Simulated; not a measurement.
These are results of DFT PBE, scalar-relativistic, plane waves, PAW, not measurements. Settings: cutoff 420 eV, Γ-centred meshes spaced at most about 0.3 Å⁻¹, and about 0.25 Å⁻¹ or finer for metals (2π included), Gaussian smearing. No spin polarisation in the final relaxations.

These are static total energies at zero pressure. All come from trial cells, and lower structures may exist.

Question: Which of these relaxed structures of K3SbI is the lowest in energy?
A.

```cif
data_structure
_symmetry_space_group_name_H-M 'Pm-3m'
_symmetry_Int_Tables_number 221
_cell_length_a 6.6579
_cell_length_b 6.6579
_cell_length_c 6.6579
_cell_angle_alpha 90.000
_cell_angle_beta 90.000
_cell_angle_gamma 90.000
_cell_volume 295.12
loop_
_atom_site_label
_atom_site_type_symbol
_atom_site_symmetry_multiplicity
_atom_site_Wyckoff_symbol
_atom_site_fract_x
_atom_site_fract_y
_atom_site_fract_z
_atom_site_occupancy
K1 K 3 c 0.50000 0.50000 0.00000 1
Sb1 Sb 1 b 0.50000 0.50000 0.50000 1
I1 I 1 a 0.00000 0.00000 0.00000 1
```

B.

```cif
data_structure
_symmetry_space_group_name_H-M 'Pm-3m'
_symmetry_Int_Tables_number 221
_cell_length_a 6.4612
_cell_length_b 6.4612
_cell_length_c 6.4612
_cell_angle_alpha 90.000
_cell_angle_beta 90.000
_cell_angle_gamma 90.000
_cell_volume 269.74
loop_
_atom_site_label
_atom_site_type_symbol
_atom_site_symmetry_multiplicity
_atom_site_Wyckoff_symbol
_atom_site_fract_x
_atom_site_fract_y
_atom_site_fract_z
_atom_site_occupancy
K1 K 3 c 0.00000 0.50000 0.50000 1
Sb1 Sb 1 a 0.00000 0.00000 0.00000 1
I1 I 1 b 0.50000 0.50000 0.50000 1
```

Answer: A. It has the antiperovskite type, space group Pm-3m (No. 221); the next, B, with the antiperovskite type, space group Pm-3m (No. 221), lies 68 meV/atom higher. Counting I or Sb atoms around K (for each partner element, those within 1.25 times its shortest distance or 1.15 times the sum of covalent radii, where it is the nearest in units of that sum or under 1.3), the lowest and the next both have K 2.

These runs have no spin–orbit coupling, which can matter for I and Sb. A magnetic state wasn't ruled out in cells without spin, among them Pm-3m at 59.0 Å³/atom, Pm-3m at 53.9 Å³/atom. Cells relaxed within their symmetry can be saddle points. Some structure types and database cells were kept out of the candidates from the start, so a known form may be missing.

Cost: of two of the runs behind this (PBE cell relaxation; inputs of 5 atoms), the shorter took 51 s of wall time and the longer 54 s, on one thread of Arm Neoverse V2. Launch command: `dft run input.yaml --threads 1 --pin off --max-ram 2048MiB --backend cpu --events-out ev --progress --plain --runs-dir out`. The hosts were shared, so the times are rough. The program was a development build.
